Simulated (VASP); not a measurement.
## HRh: relaxation of cell and atoms with revPBE+D2

HRh:

```
H Rh
1.0
     0.00000    2.07553    2.07553
     2.07553    0.00000    2.07553
     2.07553    2.07553    0.00000
H Rh
1 1
Direct
  0.00000 0.00000 0.00000
  0.75000 0.75000 0.75000
```

The cell was built by a generator and needn't be a form met in nature.

```
Program                : VASP 6.6.1
Task                   : relaxation of cell and atoms
Functional             : revPBE
Dispersion             : D2
Potentials or basis    : VASP PAW PBE potentials, release 64 (H, Rh_pv)
Cutoff                 : 600 eV
k mesh                 : 11 × 11 × 11
Occupations            : fermi-dirac, width 0.05 eV
Spin                   : no spin polarisation
Further INCAR settings : ALGO = Normal; EDIFF = 1e-07; IBRION = 2; EDIFFG = -0.01; NSW = 40; ISIF = 3
```

| Quantity | Value |
| --- | --- |
| Relaxed volume | 8.68 Å³/atom |
| Relaxed cell | a = 2.906 Å, b = 2.906 Å, c = 2.906 Å, α = 60.00°, β = 60.00°, γ = 60.00° |
| Space group after relaxing (to 0.05 Å) | F-43m (No. 216) |
| Energy gained by relaxing | 3.5 meV/atom |
| Ionic steps | 3 |
| Pressure after relaxing | 0.0 GPa |
| Band gap on the k mesh | none (metal or under the smearing width) |
| Dispersion energy per atom | -0.621 eV |

The path:
| step | energy change (eV) | largest force (eV/Å) | pressure (GPa) | volume (Å³) |
| --- | --- | --- | --- | --- |
| 1 | 0.0000 | 0.0000 | -4.17 | 17.88 |
| 2 | -0.0069 | 0.0000 | 0.65 | 17.29 |
| 3 | -0.0071 | 0.0000 | 0.01 | 17.36 |

Final structure:
```
CELL_PARAMETERS angstrom
0.00000 2.05506 2.05506
2.05506 0.00000 2.05506
2.05506 2.05506 0.00000
ATOMIC_POSITIONS crystal
H 0.00000 0.00000 0.00000
Rh 0.75000 0.75000 0.75000
```

Levels at points of the mesh, in eV from the Fermi level:
```csv
k point,band 4,band 5,band 6,band 7,band 8,band 9,band 10,band 11,band 12
"(0.00, 0.00, 0.00)",-9.98,-2.79,-2.79,-2.79,-0.97,-0.97,7.21,18.94,18.94
```

It took 14 s on 1 thread of Intel(R) Xeon(R) 6975P-C (Granite Rapids), with other jobs on the host, peak memory 0.15 GiB.

Caveat: atom-pairwise D2, TS and ULG terms overbind metals; the PAW data sets were made with another functional, which shifts forces and pressure a little; pairwise dispersion overbinds metals, which lowers pressure and volume.
